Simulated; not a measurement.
KLiI2 as one 4-atom ordering (R-3m) on the rocksalt lattice, relaxed with r2SCAN: 5 runs in a PAW code, each a calculation of independent-particle optics. The symmetry is R-3m (No. 166, trigonal); conventional cell a = 4.572 Å, c = 23.418 Å, 35.33 Å³ an atom. Li has 6 I at 3.11 Å; K has 6 I at 3.47 Å; I has 3 Li at 3.11 Å and 3 K at 3.47 Å. No spin polarisation and no zero-point or thermal motion; the cell was built from a prototype and may be hypothetical.

```yaml
crystal:
  lattice:
    - [2.28624, 1.31996, 7.80591]
    - [-2.28624, 1.31996, 7.80591]
    - [0.00000, -2.63992, 7.80591]
  atoms:
    - { symbol: Li, position: [0.00000, 0.00000, 0.00000] }
    - { symbol: K, position: [0.50000, 0.50000, 0.50000] }
    - { symbol: I, position: [0.26308, 0.26308, 0.26308] }
    - { symbol: I, position: [0.73692, 0.73692, 0.73692] }
```

On meshes this coarse, single peaks can be features of the mesh. No local fields, no excitons; the zone sum runs over the cells of the mesh, and ε∞ includes the bands left out of the spectrum. Up to four peaks are listed, those above 15 % of the tallest and inside the complete range; the four can differ from row to row. Rows marked drawn have settings drawn at random (some not listed).

| functional | k mesh | broadening (eV) | scissors (eV) | range (eV) | settings | direct gap on the mesh before scissors (eV) | ε∞ xx | ε∞ yy | ε∞ zz | complete up to (eV) | tallest peaks of mean ε₂ (eV) |
| --- | --- | --- | --- | --- | --- | --- | --- | --- | --- | --- | --- |
| PBE | 6×6×6 | 0.1 | 0.00 | 0–18 | chosen | 3.86 | 3.80 | 3.80 | 3.83 | 18.0 | 5.70 6.05 7.10 8.70 |
| r2SCAN | 6×6×6 | 0.1 | 0.00 | 0–18 | chosen | 4.56 | 3.46 | 3.46 | 3.49 | 18.0 | 6.20 6.65 7.85 11.05 |
| PBE | 6×6×6 | 0.1 | 0.99 (to HSE06) | 0–18 | chosen | 3.86 | 3.47 | 3.47 | 3.49 | 18.0 | 6.70 7.05 8.10 9.70 |
| LDA | 4×4×4 | 0.4 | 1.00 | 0–30 | drawn | 3.56 | 3.59 | 3.59 | 3.62 | 30.0 | 6.80 8.10 |
| PBEsol | 4×4×4 | 0.03 | 2.50 | 0–20 | drawn | 3.71 | 3.14 | 3.14 | 3.16 | 20.0 | 8.10 8.50 9.50 9.80 |

Spin-orbit coupling is left out, which matters wherever the heavy atoms make up the band edges.

Time and hardware: 5 timed runs behind this (inputs of 4 atoms) needed 40 s to 1.8 min of wall time each (median 63 s), on 4 threads of Arm Neoverse V1. Launch command: `dft run input.yaml --threads 4 --pin off --max-ram 3686MiB --backend cpu --events-out ev --progress --plain --runs-dir out`. The hosts were shared, and the program was a development build.
